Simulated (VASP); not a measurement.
Set up this calculation in VASP 6.6.1, as the native input.

| Item | Value |
| --- | --- |
| Task | single point |
| Functional | PBEsol |
| Potentials or basis | VASP PAW PBE potentials, release 64 (B, N) |
| Cutoff | 520 eV |
| k mesh | 2 × 2 × 1 |
| Occupations | gaussian, width 0.02 eV |
| Spin | collinear spin, typed start |
| Starting moments | [0.0, 0.0, 0.0, 0.0, 0.0, 0.0, 0.0, 0.0, 0.0, 0.0, 0.0, 0.0, 0.0, 0.0, 0.0, 0.0, 0.0, 0.0, 1.0] μB |
| Dipole correction | no |
| Further INCAR settings | LREAL = Auto; ALGO = Normal; EDIFF = 1e-07; NBANDS = 58 |

The structure of B9N10 lies in POSCAR:

```
B9N10
1.0
    7.5300000000      0.0000000000      0.0000000000
   -3.7650000000      6.5211710000      0.0000000000
    0.0000000000      0.0000000000     12.0000000000
B N
9 10
Direct
   -0.0002092410      0.0009351552      0.0812610203
    0.0045477938      0.3310871078      0.0829274181
    0.0045483538      0.6755418541      0.0829251835
    0.3337259200      0.0016183118      0.0783121580
    0.3337247191      0.3341864416      0.0783125698
    0.3333808164      0.6677301766      0.0746720441
    0.6637915419      0.0003143020      0.0814840673
    0.6573342824      0.3297091539      0.1109766201
    0.6637909434      0.6655573870      0.0814851100
    0.2207952099      0.1114366401      0.0799475130
    0.2221247482      0.4450681300      0.0739160558
    0.2221253789      0.7791367229      0.0739166019
    0.5521461967      0.1079776779      0.0842663722
    0.5521444220      0.4462490588      0.0842684612
    0.5544808528      0.7782808339      0.0759730191
    0.8881560688      0.1118058101      0.0830499790
    0.8954838237      0.4487836375      0.0959348588
    0.8881557699      0.7784293170      0.0830498713
    0.7979716993      0.4000328818      0.2108204766
```

The cell was built by a generator and needn't be a form met in nature.

The input as run:

INCAR

```
ALGO = Normal ; EDIFF = 1E-7
ENCUT = 520 ; GGA = PS
ISIF = 2 ; ISMEAR = 0
ISPIN = 2 ; LASPH = True
LCHARG = True ; LELF = True
LORBIT = 11 ; LREAL = Auto
LVHAR = True ; LWAVE = False
MAGMOM = 0 0 0 0 0 0 0 0 0 0 0 0 0 0 0 0 0 0 1 ; NBANDS = 58
NELM = 150 ; PREC = Accurate
SIGMA = 0.02
```

KPOINTS

```
k-points
0
Gamma
  2 2 1
```

Potentials or basis: VASP PAW PBE potentials, release 64 (B, N).

Command:

```sh
$ cat potpaw_PBE.64/B/POTCAR potpaw_PBE.64/N/POTCAR > POTCAR
$ mpirun -np 1 vasp_std > vasp.out
```

Results of the run:

```json
{
 "Largest force": "0.159 eV/Å",
 "Band gap on the k mesh": "1.04 eV, indirect (least direct gap 1.12 eV)",
 "Net moment": "1.00 μB per cell",
 "Site moments": "B +0.00, +0.02, -0.02; N +0.00, +0.02, +0.01, +0.59 μB",
 "Valence electrons inside the program's atomic spheres": "B 2.16, 2.17, 2.18; N 4.00, 4.01, 3.93, 3.58"
}
```

Caveat: the k mesh is coarse (spacing up to 0.48 Å⁻¹), so the values aren't converged; the PAW data sets were made with another functional, which shifts forces and pressure a little.

It took 7.4 min on 1 thread of Intel(R) Xeon(R) 6975P-C (Granite Rapids) (shared host), peak memory 0.89 GiB.
